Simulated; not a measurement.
**Energy ranking of GaIr4 structures**

These are results of DFT PBE, scalar-relativistic, plane waves, PAW, not measurements. Settings: cutoff 420 eV, Γ-centred meshes spaced at most about 0.3 Å⁻¹, and about 0.25 Å⁻¹ or finer for metals (2π included), Gaussian smearing. No spin polarisation.

Energies over the elements count from the elements' standard structures at the same level, with no fitted energy shifts.

All energies are static (0 K, no zero-point motion). The comparison covers the computed candidates alone. These runs have no spin–orbit coupling, which can matter for Ir.

Invented guesses were relaxed alike, and ends that match in structure were merged. ΔE counts from the first row. Coordination counts all near atoms (those within 1.25 times the shortest distance at each site; a plus sign parts nearer from farther groups; a slash parts the counts of unlike sites). The ends were matched against large subsets of the Crystallography Open Database and the Materials Project, so a missing match doesn't prove that a structure is unreported.

| # | reached from | type and space group | atoms | Å³/atom | coordination | ΔE (meV/atom) | gap on mesh (eV) | in databases |
| --- | --- | --- | --- | --- | --- | --- | --- | --- |
| 1 | Co4H type (P-3m1) | P-3m1 (No. 164) | 5 | 14.5 | Ga 12, Ir 12 | 0 | 0.00 | no match |
| 2 | random cell | P6/mmm (No. 191) | 5 | 22.6 | Ga 2, Ir 6/8 | 855 | 0.00 | no match |
| 3 | GeF4 type (I-43m), changed on relaxing | Im-3m (No. 229) | 5 | 17.3 | Ga 8, Ir 2+6 | 969 | 0.00 | no match |
| 4 | random cell | Pm-3m (No. 221) | 5 | 17.7 | Ga 6, Ir 2/12+8 | 1696 | 0.00 | no match |

The lowest: Space group P-3m1 (No. 164), trigonal, a = 2.777 Å, c = 10.874 Å. Around Ga lie 6 Ir at 2.64 Å and 6 Ga at 2.78 Å; Ir on its first site is surrounded by 3 Ga at 2.64 Å and 9 Ir at 2.75–2.78 Å; around Ir on its second site lie 12 Ir at 2.74–2.78 Å. Its energy over the elements is −0.03 eV/atom. The formation energy is too near zero to say whether this cell lies below the elements. An observed structure of this formula, if there is one, may be missing.

```
Ga Ir
1.0
     2.77700    0.00000    0.00000
    -1.38850    2.40496    0.00000
     0.00000    0.00000   10.87415
Ga Ir
1 4
Direct
  0.00000 0.00000 0.00000
  0.33333 0.66667 0.80765
  0.33333 0.66667 0.39789
  0.66667 0.33333 0.19235
  0.66667 0.33333 0.60211
```

The second: Space group P6/mmm (No. 191), hexagonal, a = 5.178 Å, c = 4.861 Å. Ga has 2 Ir at 2.43 Å; around Ir on a site of symmetry mmm lie 6 Ir at 2.59 Å; Ir on a site of symmetry 6/mmm has 2 Ga at 2.43 Å and 6 Ir at 2.59 Å. Counting all near atoms, the first has Ga 12, Ir 12 and the second has Ga 2, Ir 6/8. Cells relaxed within their symmetry can be saddle points. Some candidate types were left out of the draw beforehand, so a known form may be missing.
